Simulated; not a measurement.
Consider a crystal of GaNiC6N6 in space group Fm-3m (No. 225), with Ga on 4a; Ni on 4b; C on 24e; N on 24e. A trial structure of GaNiC6N6 was built thus: cyanide-bridged rock-salt net of two metals, 0 guest cations a cell.

These are results of an electronic-structure code, DFT PBE, scalar-relativistic, plane waves, PAW, not measurements. Cutoff 420 eV, Γ-centred mesh, Gaussian smearing, collinear spin.

Energies over the elements count from the elements' standard structures at the same level (N₂ as a molecule), with no fitted energy shifts.

Q: Give the relaxed lattice parameters and positions.

A:

Space group Fm-3m (No. 225). a = 10.485 Å, b = 10.485 Å, c = 10.485 Å, α = 90.00°, β = 90.00°, γ = 90.00°
| atom | site | symmetry | x | y | z |
| --- | --- | --- | --- | --- | --- |
| Ga | 4a | m-3m | 0.0000 | 0.0000 | 0.0000 |
| Ni | 4b | m-3m | 0.5000 | 0.0000 | 0.0000 |
| C | 24e | 4m.m | 0.2036 | 0.0000 | 0.0000 |
| N | 24e | 4m.m | 0.3145 | 0.0000 | 0.0000 |

Around Ga lie 6 C at 2.13 Å; around Ni lie 6 N at 1.94 Å; C is surrounded by 1 N at 1.16 Å and 1 Ga at 2.13 Å; N is surrounded by 1 C at 1.16 Å and 1 Ni at 1.94 Å. Another local minimum with the same sites may exist.

Q: And its energy and gap?

A: The energy over the elements is +0.58 eV/atom. The gap on the 6×6×6 mesh of the 14-atom cell is 0 eV (a metal) and the net moment per atom is 0.07 μB. The moment by site is Ni 0.8 μB. It can't be a ground state, since the elements alone are lower.

The last run used collinear spin and Gaussian smearing of 0.10 eV. In such compounds of Ni a zero gap at this level may well be an artefact, since no Hubbard U is applied. The reference form of C is held partly by dispersion forces, which this level lacks. The magnetic state reached may not be the lowest. A structure relaxed within its symmetry needn't be a true minimum. Site moments count only spheres around the atoms; the net moment includes the space between them.

Wall times with 14 atoms in the input, where recorded: PBE single point, 14 s; PBE cell relaxation (2 runs), 50 to 87 s each. They ran on one thread of Intel Xeon Platinum 8488C (Sapphire Rapids). Launch command: `dft run input.yaml --threads 1 --pin off --max-ram 2560MiB --backend cpu --events-out ev --progress --plain --runs-dir out`. The times give a sense of scale, and aren't a controlled comparison. The hosts were shared, so the times are rough. The program was a development build.
